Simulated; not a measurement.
# What DFT gives for PaCl4

```
Cl Pa
1.0
    -4.21516    4.21092    3.86114
     4.04256   -4.16626    3.62021
     4.29798    4.24909   -3.81162
Cl Pa
8 2
Direct
  0.34639 0.81472 0.54384
  0.77638 0.72246 0.43601
  0.79076 0.83559 0.98181
  0.80938 0.35975 0.06900
  0.64139 0.19959 0.45666
  0.19040 0.67136 0.95481
  0.27478 0.19977 0.07772
  0.21250 0.26810 0.58977
  0.09663 0.85096 0.24585
  0.85840 0.10377 0.74680
```

Level: LDA, no spin polarisation; 420 eV; 3×4×3 (shifted by 0.5, 0.5, 0.5 steps) mesh; gaussian occupations (width 0.1187 eV); the program, fixed geometry.

Problem. Which atom feels the largest force, and which way?

Solution. The largest is on Cl3: 3.90 eV/Å, components (0.13, -3.72, -1.15). It makes 168° with the line to a nearest neighbour, Pa9 at 2.36 Å, pointing away from it.

Problem. Give the Bader charges.

Solution. Bader charges in e: Pa +2.30 to +2.34, Cl -0.62 to -0.55. In the mean Pa gives up most and Cl takes most.

Problem. What does the stress say?

Solution. The pressure is 0.3 GPa (compression positive), so with the atoms held at these fractions the cell is close to zero pressure; the forces are large, so a full relaxation may end otherwise. The principal stresses -1.5, -0.8, 3.2 GPa differ, so its shape would change too.

Problem. Is there a gap?

Solution. It is a metal on this mesh, though the bands barely overlap, with about 24 states/eV a cell as the mean within 0.25 eV of the Fermi level, mostly Pa f (92 %).

Origin: a known structure type with other elements, at an estimated volume, so it need not be a known compound. Caveats: many states at the Fermi level without spin polarisation, so a magnetic state may lie lower; the k mesh is coarse if the cell is a metal; atoms or cell far from equilibrium.

Cost: the run behind this (10 atoms in its input) took 1.7 min on one thread (processor not recorded). The program was a development build.
